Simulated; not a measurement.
`O[CH2][Zn][F]` + `CC(C)(C)O` → `CC(C)(C)[O][Zn][F]` + CH₃OH  (ligand exchange at a Zn–C bond)

Gas-phase electronic energies from the program, PBE0-D4/def2-TZVP geometries. CBS: MP2 limit from def2 TZ/QZ plus the TZ coupled-cluster correction, frozen cores. This one scheme is used for every species. Functionals use def2-TZVPP. B3LYP here is the variant with VWN-RPA as its local correlation; programs differ in this. HSE06 is defined as in plane-wave codes. Scalar relativity is left out up to krypton. Each species was taken in one conformer, which may not be the lowest.

`O[CH2][Zn][F]`:

Cartesian coordinates in Å:
```
O 0.631 -0.074 -1.394
C -0.428 -0.127 -0.450
Zn 0.068 0.491 1.335
F 0.552 1.054 2.927
H 1.261 -0.768 -1.193
H -0.883 -1.124 -0.404
H -1.202 0.547 -0.822
```

`CC(C)(C)O`:

Z-matrix (Å, degrees):
```
C
C 1 1.523
H 1 1.093 2 111.3
H 1 1.092 2 110.2 3 120.5
H 1 1.095 2 110.7 3 -119.7
C 2 1.517 1 110.8 3 -61.9
C 2 1.523 1 110.7 3 61.4
O 2 1.426 1 109.7 3 -177.5
H 6 1.092 2 110.2 1 -178.1
H 6 1.092 2 110.2 1 -58.7
H 6 1.092 2 110.8 1 61.6
H 7 1.093 2 111.3 1 -61.3
H 7 1.092 2 110.2 1 178.2
H 7 1.095 2 110.7 1 58.4
H 8 0.961 2 108.1 1 -60.8
```

`CC(C)(C)[O][Zn][F]`:

```xyz
16

C    -0.250    0.618    1.645
C    -0.081    0.097    0.224
C     0.348   -1.365    0.246
C     0.944    0.936   -0.528
O    -1.352    0.219   -0.389
Zn   -1.639   -0.270   -2.059
F    -2.051   -0.715   -3.691
H    -0.582    1.658    1.624
H     0.690    0.562    2.200
H    -1.003    0.030    2.172
H     1.300   -1.500    0.765
H     0.476   -1.743   -0.776
H    -0.409   -1.972    0.746
H     0.612    1.975   -0.583
H     1.072    0.561   -1.551
H     1.924    0.909   -0.045
```

CH₃OH:

```xyz
6

C     0.018    0.251    0.252
O    -0.466   -0.394   -0.904
H    -0.578    1.154    0.388
H     1.070    0.548    0.156
H    -0.091   -0.367    1.152
H     0.046   -1.192   -1.044
```

(1) Is it downhill or uphill in electronic energy at CCSD(T)/CBS, and by how much? (An estimate is asked.)

(2) What do these levels give: PBE-D4, HSE06-D4, BHLYP-D4, B2PLYP, BLYP, PBE0, B3LYP, BHLYP, MP2/def2-SVP, CCSD/def2-SVP, HF/def2-QZVPP, SCS-MP2/def2-QZVPP? (Estimate.)

Largest T1 diagnostic among the species: 0.016.

## Answers

(1) The program gave: Downhill: ΔE = -0.64 eV.

(2) The program gave: PBE-D4 -0.44, HSE06-D4 -0.50, BHLYP-D4 -0.64, B2PLYP -0.58, BLYP -0.44, PBE0 -0.47, B3LYP -0.49, BHLYP -0.59, MP2/def2-SVP -0.83, CCSD/def2-SVP -0.82, HF/def2-QZVPP -0.78, SCS-MP2/def2-QZVPP -0.68 eV.

In def2-TZVPP, CCSD(T) changes the Hartree–Fock value by +0.09 eV (the triples alone add +0.00 eV) and MP2 by +0.09 eV. Leaving LDA and LC-ωPBE aside and taking each functional with its dispersion term where it has one, the values spread over 0.19 eV, from BHLYP-D4 to PBE-D4.

Wall-clock times of runs on species here (6 to 16 atoms): BHLYP-D4/def2-TZVPP single point (4 runs), 1.3 to 5.5 s each on 2 to 4 threads, plus one NVIDIA H100 GPU for one of the runs; PBE-D4/def2-TZVPP single point (4 runs), 1.4 to 4.7 s each on 2 to 4 threads, plus one NVIDIA H100 GPU for one of the runs; CCSD(T)/def2-SVP single point (2 runs), 0.55 to 12 s each on 2 to 4 threads; PBE0-D4/def2-TZVP relaxation (4 runs), 6 to 37 s each on 2 to 4 threads, plus one NVIDIA H100 GPU for one of the runs; PBE0-D4/def2-TZVP vibrational analysis (3 runs), 29 s to 4.9 min each on 2 to 4 threads, plus one NVIDIA H100 GPU for one of the runs; CCSD(T)/def2-TZVPP single point (2 runs), 6.5 s to 17 min each on 2 to 4 threads. They ran on Arm Neoverse V1 or Arm Neoverse V2 (where recorded). Some hosts and some GPUs were shared, so the times are rough. The program was a development build.
